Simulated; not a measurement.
Relaxed sheet of CdBrCl (a trial structure of the 1H type), cell area A = 12.371 Å²:

```
CELL_PARAMETERS angstrom
3.77959 0.00000 0.00000
-1.88980 3.27322 0.00000
0.00000 0.00000 32.00000
ATOMIC_POSITIONS crystal
Cd 0.00000 0.00000 0.50193
Cl 0.33333 0.66667 0.55163
Br 0.33333 0.66667 0.44645
```

The calculation used DFT PBE+D3(BJ), scalar-relativistic, plane waves, PAW. Plane waves to 420 eV, a k mesh through Γ of 9×9×1 on the computed 3-atom cell and Gaussian smearing (0.02 eV); no spin polarisation. The sheet is isolated along c (Coulomb cut-off).

Under biaxial strain, atoms relaxed, stress positive in compression; ΔE is the free energy at this smearing, of which the stress is the derivative:

| strain (%) | σxx (N/m) | σyy (N/m) | ΔE (meV/cell) | thickness (Å) |
| --- | --- | --- | --- | --- |
| -2 | 1.226 | 1.226 | 18.15 | 3.406 |
| +2 | -1.057 | -1.057 | 16.93 | 3.331 |

Q: Which in-plane elastic constants follow from the stresses?

A: With εxx = εyy = ε the tension along x is (C11 + C12)ε. The central difference gives C11 + C12 = (1.226 − (-1.057))/0.04 = 57.1 N/m and C22 + C12 = 57.1 N/m. The layer modulus for a change of area, (C11 + C22 + 2C12)/4, is 28.5 N/m.

Q: Do the energies agree?

A: The second difference [ΔE(−ε) + ΔE(+ε)]/(A·ε²) = (18.15 + 16.93) meV/(12.371 Å² × 0.0004) × 16.02 N/m per eV/Å² = 113.6 N/m should equal C11 + C22 + 2C12 = 114.1 N/m; they differ by 0.5 %, so the two routes agree. The stress in compression and in tension differ in size because of the third-order constants.

Q: The unstrained thickness between the outer atoms is 3.366 Å. How does it respond?

A: d ln t/dε = (3.331 − 3.406)/(3.366 × 0.04) = -0.56: the sheet thins as it is stretched, as its bonds turn towards the plane.

Q: The gap on the k mesh is 2.533 eV at −2 %, 2.534 eV unstrained and 2.500 eV at +2 %. What is its slope?

A: On the stretched side -17 meV a percent, on the compressed side 0 meV a percent.

Wall times with 3 atoms in the input, where recorded: PBE+D3(BJ) cell relaxation, 32 s; PBE+D3(BJ) relaxation (5 runs), 44 to 65 s each. They ran on one thread (processor not recorded). Each time covers all that its run computed. The program was a development build.
